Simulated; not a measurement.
# YN: the cell at several levels of theory

An exercise on one series of results from a longer session: the logs are not shown, and one member is left open.

Code: an electronic-structure code. PAW datasets, plane waves, zero pressure. These are computed values for a spin-unpolarised cell that may be hypothetical; none is a measurement.

### The structure to begin with

In-plane lattice: a = 3.987 Å, b = 3.987 Å, γ = 120.0°; thickness between the outer nuclei 0.40 Å. Y has 3 N at 2.34 Å; N has 3 Y at 2.34 Å.

Coordinates:

```xyz
2
Lattice="3.9865 0.0000 0.0000 -1.9933 3.4524 0.0000 0.0000 0.0000 16.0000" Properties=species:S:1:pos:R:3 pbc="T T F"
Y     0.0000    2.3016    8.0000
N     1.9933    1.1508    8.4000
```
Periodic in the plane only; c spans the vacuum.

The first run:

input.yaml reads:

```yaml
crystal:
  lattice:
    - [3.9865393728, 0.0, 0.0]
    - [-1.9932696864, 3.45244437, 0.0]
    - [0.0, 0.0, 16.0]
  atoms:
    - { symbol: "Y", position: [0.3333333333, 0.6666666667, 0.5] }
    - { symbol: "N", position: [0.6666666667, 0.3333333333, 0.525] }
  periodic: [true, true, false]
kpoints:
  mp_grid: { grid: [6, 6, 1] }
hamiltonian:
  xc: pbe
scf:
  occupations: { method: fermi_dirac, width: 0.02 }
relax:
  f_tol: 0.005
  cell: {}
output:
  write_density: true
  write_potential: true
  elf: true
  volumetric_format: npy
```

Steps of the session up to this table: Relaxing with PBE; Relaxation with r2SCAN; Relaxing with PBEsol; LDA: cell and atoms; Relaxing with HSE06.

One table of the session follows, with a row left open; its other results are not shown here.

It belongs to the step «The cells side by side». 

```
 level  a (Å)  area (Å²/atom)
   PBE  3.802           6.261
r2SCAN  3.795           6.238
PBEsol  3.772           6.160
   LDA      ?               ?
 HSE06  3.781           6.190
```

Estimate the missing values for LDA.

As computed: a (Å): 3.750; area (Å²/atom): 6.088. In the column «a (Å)» it is the lowest.

In words: The first relaxation changed the area by -9.0 % from the start. The area runs from LDA (least) to PBE (most), a spread of 2.8 %, or 1.4 % in length if all axes shared it alike. The meshes differ: PBE 6×6×1, r2SCAN 12×12×1, PBEsol 12×12×1, LDA 12×12×1, HSE06 6×6×1.

To keep in mind: Warnings in the runs' records: band table not solved further, structure snapped to symmetry, slab cell height set, xc potential rough in thin density.

Wall-clock times with 2 atoms in the input: PBEsol relaxation, 10 s; LDA relaxation, 11 s; r2SCAN relaxation, 14 s; PBE relaxation, 39 s; HSE06 relaxation, 65 s. They ran on one NVIDIA H100 GPU, with 2 threads of AMD EPYC 7R13 (Zen 3). Each time covers all that its run computed. The hosts were shared, so the times are rough. The program was a development build.
